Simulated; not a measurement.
## Two states of FeAs

```yaml
crystal:
  lattice:
    - [5.10542, 2.55271, 2.55271]
    - [2.55271, 5.10542, 2.55271]
    - [2.55271, 2.55271, 5.10542]
  atoms:
    - { symbol: Fe, position: [0.00000, 0.00000, 0.00000] }
    - { symbol: Fe, position: [0.50000, 0.50000, 0.50000] }
    - { symbol: As, position: [0.25000, 0.25000, 0.25000] }
    - { symbol: As, position: [0.75000, 0.75000, 0.75000] }
```

Level: PBE; 420 eV; 6×6×6 Γ-centred mesh; fermi-dirac occupations (width 0.1 eV); the program, fixed geometry.

State A: Fe1 up, Fe2 up (collinear spin). State B: Fe1 up, Fe2 down (collinear spin).

**Question.** Compare the two self-consistent states.

**Answer.** State A is lower by 37.4 meV an atom at zero smearing; in free energy at this smearing B lies +40.3 meV an atom from A.

| state | free energy (meV/atom) | largest moment in a small sphere (μB) | net moment (μB/cell) | gap on mesh (eV) | pressure (GPa) | largest force (eV/Å) |
| --- | --- | --- | --- | --- | --- | --- |
| A | 0.0 | 2.59 | 5.26 | metal | -5.7 | 0.00 |
| B | 40.3 | 2.61 | 0.00 | metal | -4.2 | 0.00 |

Origin: a known structure type with other elements, at an estimated volume, so it need not be a known compound. Caveats: the k mesh is coarse if the cell is a metal.

Time and hardware: of two timed runs behind this (inputs of 4 atoms), the shorter took 35 s of wall time and the longer 40 s, on one thread (processor not recorded). The program was a development build.
